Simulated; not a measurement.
## ThCr2Si2-type LuNi2Si2

**The experiment.** The Crystallography Open Database holds a cell as deposited of tetragonal LuNi2Si2 (space group I4/mmm), temperature not stated (1966): a, c = 3.905, 9.495 Å, 14.48 Å³/atom.

The computed numbers are results of PBE, scalar-relativistic (collinear spin) in a plane-wave PAW code at 420 eV, 10×10×10 k-mesh, Gaussian smearing of 0.05 eV. The datasets are the program's generated set soft_2.

```
Lu Ni Si
1.0
    -1.95858    1.95858    4.75421
     1.95858   -1.95858    4.75421
     1.95858    1.95858   -4.75421
Lu Ni Si
1 2 2
Direct
  0.00000 0.00000 0.00000
  0.75000 0.25000 0.50000
  0.25000 0.75000 0.50000
  0.37509 0.37509 0.00000
  0.62491 0.62491 0.00000
```

The start was a prototype's sites filled with these elements; the Crystallography Open Database holds the compound in this structure.

Magnetic state: non-magnetic, site spin moments none.

The geometry was relaxed with PBE and stays fixed; the gap of the first row includes a band path, the others are on their meshes. A negative pressure means that the level wants a smaller cell.

| level | k-mesh | gap (eV) | P (GPa) | largest spin moment (μB) | f electrons (Löwdin) | rough cost (core-min) |
| --- | --- | --- | --- | --- | --- | --- |
| PBE | 10×10×10 | metal | 0.0 | 0.00 | 13.99 | – |
| PBEsol | 10×10×10 | metal | -5.2 | 0.00 | 13.99 | – |
| r²SCAN | 10×10×10, 500 eV | metal | -3.5 | 0.07 | 13.99 | 6 |

Question: What do the gap, the largest spin moment and the pressure become under PBE with spin–orbit coupling, moments started along [001] (10×10×10)?

Answer: Gap zero (metallic), pressure -0.1 GPa, largest spin moment 0.00 μB; cost roughly 15 core-minutes.

Question: And under LDA (10×10×10): gap, the largest spin moment, pressure?

Answer: Gap zero (metallic), pressure -9.5 GPa, largest spin moment 0.00 μB.

**Reading the ladder.**

To first order a pressure P at this geometry moves the equilibrium volume by ΔV/V ≈ P/B0, with B0 = 138 GPa from PBE's equation of state: r²SCAN −3.52/138.4 = −2.5 %, about 14.2 Å³/atom; PBEsol −5.20/138.4 = −3.8 %, about 14.0 Å³/atom; LDA −9.50/138.4 = −6.9 %, about 13.6 Å³/atom (from 14.59). These are estimates, not relaxations, and those over 6 % overshoot where the cell shrinks, since it stiffens.

The database's cell has 14.48 Å³/atom; among these estimates PBE comes closest.

The pressures rise from LDA over PBEsol to PBE. The gradient terms favour an uneven density and so weaken the binding; PBEsol's are smaller than PBE's, and LDA has none.

**Against experiment.** PBE gives 3.917, 9.508 Å and 14.59 Å³/atom, +0.8 % in volume (+0.3 % in length) from the database's cell. PBE usually overestimates volumes by a few per cent.

Site moments are integrated over atomic spheres, and over Gaussian weights of 0.5 Å with spin–orbit coupling, which catches less, so rows with and without it don't compare exactly; the coupling itself also lowers spin moments.

Levels after the first row that show no cost went on from its state.

Pressures are a third of the stress tensor's trace; costs are rough, on shared cores (Arm Neoverse V1).

LuNi2Si2 comes out as a metal at every level, with lutetium's 4f shell essentially full. This is the trivalent closed-shell ion, which has no local 4f moment. Nickel is also non-magnetic in PBE, as is usual for this silicide family: its 3d states are largely filled and hybridise with silicon p states, which probably leaves too little 3d weight at the Fermi level for a Stoner instability. The 0.07 μB in r²SCAN is too small to establish magnetic order, and may reflect that functional's tendency to strengthen itinerant magnetism.

Spin–orbit coupling barely changes the pressure. With both spin–orbit branches of the 4f shell occupied, their splitting leaves the shell's density nearly unchanged and hardly affects bonding.

The relaxed coordinates put silicon atoms of neighbouring layers at about a single-bond distance, so the structure is bonded in three dimensions rather than a stack of weakly coupled slabs. The full f count does not establish the 4f binding energy, which semilocal functionals generally place too shallow.
